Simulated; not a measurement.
Computed properties of MgCdF4 (fluorite sites, R-3m)

All numbers come from a plane-wave code. The calculation is non-magnetic, and the structure need not be a phase that has been made.

The cell is MgCdF4 on the sites of the fluorite structure (relaxed group R-3m); cell and atoms were relaxed with r2SCAN. It is trigonal, R-3m (No. 166); conventional cell a = 3.696 Å, c = 17.565 Å, 11.54 Å³ an atom. Cd is surrounded by 8 F at 2.30–2.31 Å; F is surrounded by 3 Mg at 2.22 Å and 1 Cd at 2.31 Å; F is surrounded by 1 Mg at 2.06 Å and 3 Cd at 2.30 Å; Mg is surrounded by 8 F at 2.06–2.22 Å.

```cif
data_structure
_symmetry_space_group_name_H-M 'R-3m:H'
_symmetry_Int_Tables_number 166
_cell_length_a 3.6957
_cell_length_b 3.6957
_cell_length_c 17.5652
_cell_angle_alpha 90.000
_cell_angle_beta 90.000
_cell_angle_gamma 120.000
_cell_volume 207.77
loop_
_atom_site_label
_atom_site_type_symbol
_atom_site_symmetry_multiplicity
_atom_site_Wyckoff_symbol
_atom_site_fract_x
_atom_site_fract_y
_atom_site_fract_z
_atom_site_occupancy
Cd1 Cd 3 a 0.00000 0.00000 0.00000 1
F1 F 6 c 0.33333 0.66667 0.79806 1
F2 F 6 c 0.66667 0.33333 0.71588 1
Mg1 Mg 3 b 0.66667 0.33333 0.83333 1
```

Relaxed lattice by functional, symmetry kept:
```csv
functional,k mesh,a (Å),c (Å),volume (Å³/atom)
PBE,8×8×8,3.765,17.768,12.12
r2SCAN,8×8×8,3.696,17.565,11.54
PBEsol,8×8×8,3.696,17.608,11.57
```

Gaps on the r2SCAN cell, each the least over its mesh and the special points:

| level | k mesh | gap (eV) | kind | edges | least direct gap (eV) | rough cost |
| --- | --- | --- | --- | --- | --- | --- |
| PBE | 8×8×8 | 3.94 | indirect | L → Γ | 4.67 | 16 core-seconds |
| PBE+SOC | 8×8×8 | 3.94 | indirect | L → Γ | 4.65 | 80 core-seconds |
| r2SCAN | 8×8×8 | 4.64 | indirect | L → Γ | 5.38 | 25 core-seconds |
| HSE06 | 6×6×6 | 6.05 | indirect | L → Γ | 6.82 | 8 core-minutes |
| PBE0 | 6×6×6 | 6.81 | indirect | L → Γ | 7.58 | 7 core-minutes |

PBE: smearing of 0.02 eV; the others have fixed occupations.
Wave cutoffs: 420 eV, 500 eV (r2SCAN).
Costs come from shared machines and give only the order; PBE's includes the band path. The runs had 4 threads of Arm Neoverse V1, on a shared host.

HSE06 gives an indirect gap of 6.05 eV, from L to Γ; the least direct gap is 6.82 eV at Γ. Spin-orbit coupling changes the PBE gap by -0.003 eV, to 3.94 eV.

r2SCAN covers 33 % of the step from PBE to HSE06, while HSE06 needs about 18 times r2SCAN's rough cost (on a coarser mesh). For gaps to 0.1 eV, spin-orbit coupling (up to 0.02 eV here) can be left out. All these functionals give a gap of the same kind, indirect.

r2SCAN (ground state on 6×6×6): The electronic dielectric tensor ε∞ is 2.37 along x and y, 2.39 along z. Born charges, averaged over directions: Cd +2.38, F -1.16 to -1.13, Mg +2.18 e.

On the PBEsol cell (a = 3.696 Å, c = 17.608 Å), with PBEsol: The zone-centre optical frequencies run from 114 to 364 cm⁻¹, none imaginary (the rest of the zone wasn't tested). With the long-range field the highest mode reaches 504 cm⁻¹. The electronic dielectric tensor ε∞ is 2.56 along x and y, 2.57 along z. With the ions relaxed, ε⁰ is 17.5 along x and y, 7.6 along z. Born charges, averaged over directions: Cd +2.40, F -1.16 to -1.13, Mg +2.19 e.

Only the levels marked +SOC include spin-orbit coupling.
